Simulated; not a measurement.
# Pd, hcp: geometry optimisation

These are results of DFT, r2SCAN, plane waves (500 eV) with PAW, scalar-relativistic, not measurements. The PAW files were generated under PBE, with cores re-solved for the functional.

k-point mesh 13×13×7, Fermi-Dirac smearing 0.1 eV, no spin polarisation. Cell and atoms relax.

Starting structure:

```
CELL_PARAMETERS angstrom
2.75050 0.00000 0.00000
-1.37525 2.38200 0.00000
0.00000 0.00000 4.49157
ATOMIC_POSITIONS crystal
Pd 0.33333 0.66667 0.25000
Pd 0.66667 0.33333 0.75000
```

**Question.** What cell does the relaxation end in?

**Answer.** P6_3/mmc with a = 2.747 Å, c = 4.598 Å (c/a = 1.673); 15.03 Å³ per atom against 14.71 at the start (2.1 %).

**Question.** How much energy does the relaxation gain?

**Answer.** 6.4 meV per atom.

Path of the relaxation (the plane waves are chosen anew near the end, which can shift the energy a little):

```json
{"step": "0", "E − E(final) (meV/atom)": "6.45", "V (Å³/atom)": "14.714", "P (GPa)": "4.09", "max force (eV/Å)": "0.000"}
{"step": "1", "E − E(final) (meV/atom)": "3.50", "V (Å³/atom)": "15.272", "P (GPa)": "-2.82", "max force (eV/Å)": "0.000"}
{"step": "2", "E − E(final) (meV/atom)": "0.93", "V (Å³/atom)": "15.062", "P (GPa)": "-0.44", "max force (eV/Å)": "0.000"}
{"step": "3", "E − E(final) (meV/atom)": "0.64", "V (Å³/atom)": "15.022", "P (GPa)": "0.04", "max force (eV/Å)": "0.000"}
{"step": "4", "E − E(final) (meV/atom)": "0.60", "V (Å³/atom)": "15.025", "P (GPa)": "0.01", "max force (eV/Å)": "0.000"}
{"step": "5", "E − E(final) (meV/atom)": "0.00", "V (Å³/atom)": "15.025", "P (GPa)": "0.03", "max force (eV/Å)": "0.000"}
{"step": "6", "E − E(final) (meV/atom)": "0.00", "V (Å³/atom)": "15.028", "P (GPa)": "0.00", "max force (eV/Å)": "0.000"}
{"step": "7", "E − E(final) (meV/atom)": "0.00", "V (Å³/atom)": "15.028", "P (GPa)": "0.00", "max force (eV/Å)": "0.000"}
```

Time and hardware: the r2SCAN relaxation behind this (2 atoms in its input) took 66 s (wall time) on one thread of Intel Xeon Platinum 8259CL (Skylake/Cascade Lake). Command: `dft run input.yaml --threads 1 --pin off --max-ram 3584MiB --backend cpu --events-out ev --progress --plain --runs-dir out`. The host was shared with other jobs. The program was a development build.
